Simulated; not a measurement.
Theory: DFT PBE, scalar-relativistic, plane waves, PAW. All cells share a 420 eV cutoff and Γ-centred k meshes spaced at most about 0.3 Å⁻¹ (about 0.25 or finer for metals, 2π included). Spin is collinear in cells that carry moments; the others ran without spin or lost their moments.

Each guess is relaxed in cell and atoms at zero pressure, on a coarse mesh first where it starts far from rest and then on a converged one. The steps can't lower the symmetry of the start, but it can rise. Energies are static (0 K, no zero-point motion).

Two unrelaxed guesses for ZrInF3:

Guess 1.

Space group P6/mmm (No. 191). a = 3.764 Å, b = 3.764 Å, c = 7.406 Å, α = 90.00°, β = 90.00°, γ = 120.00°
| atom | site | symmetry | x | y | z |
| --- | --- | --- | --- | --- | --- |
| Zr | 1a | 6/mmm | 0.0000 | 0.0000 | 0.0000 |
| In | 1b | 6/mmm | 0.0000 | 0.0000 | 0.5000 |
| F | 3f | mmm | 0.5000 | 0.0000 | 0.0000 |

Guess 2.

Space group Pm-3m (No. 221). a = 4.472 Å, b = 4.472 Å, c = 4.472 Å, α = 90.00°, β = 90.00°, γ = 90.00°
| atom | site | symmetry | x | y | z |
| --- | --- | --- | --- | --- | --- |
| Zr | 1a | m-3m | 0.0000 | 0.0000 | 0.0000 |
| In | 1b | m-3m | 0.5000 | 0.5000 | 0.5000 |
| F | 3d | 4/mm.m | 0.5000 | 0.0000 | 0.0000 |

Problem. Which guess leads to the lower structure, and by how much?

Solution. Guess 2 ends lower, by 257 meV/atom. Guess 1: P6/mmm at 18.2 Å³/atom → P6/mmm at 21.6 Å³/atom; Guess 2: Pm-3m at 17.9 Å³/atom → Pm-3m (cubic perovskite type) at 17.4 Å³/atom. Counting F atoms around In and Zr (those within 1.25 times the shortest such distance or 1.15 times the sum of covalent radii; the shortest distance is added where it is long for a bond), the end of guess 1 has Zr 6, In 12 from 3.9 Å and the end of guess 2 has Zr 6, In 12 from 3.1 Å. End of guess 1. Conventional cell: a = 4.412 Å, c = 6.402 Å. Around Zr lie 6 F at 2.21 Å and 2 In at 3.20 Å; In has 2 Zr at 3.20 Å; around F lie 4 F at 2.21 Å and 2 Zr at 2.21 Å. End of guess 2. Conventional cell: a = 4.428 Å. Zr is surrounded by 6 F at 2.21 Å; In has 12 F at 3.13 Å (long contacts); around F lie 2 Zr at 2.21 Å, 4 In at 3.13 Å and 8 F at 3.13 Å.

Ends held by symmetry can be saddle points. Neither end is the lowest form computed: that has space group P4mm (No. 99) and lies 27 meV/atom below the better end. Another magnetic order may lie lower. Some structure types and database cells were kept out of the candidates from the start, so a known form may be missing.
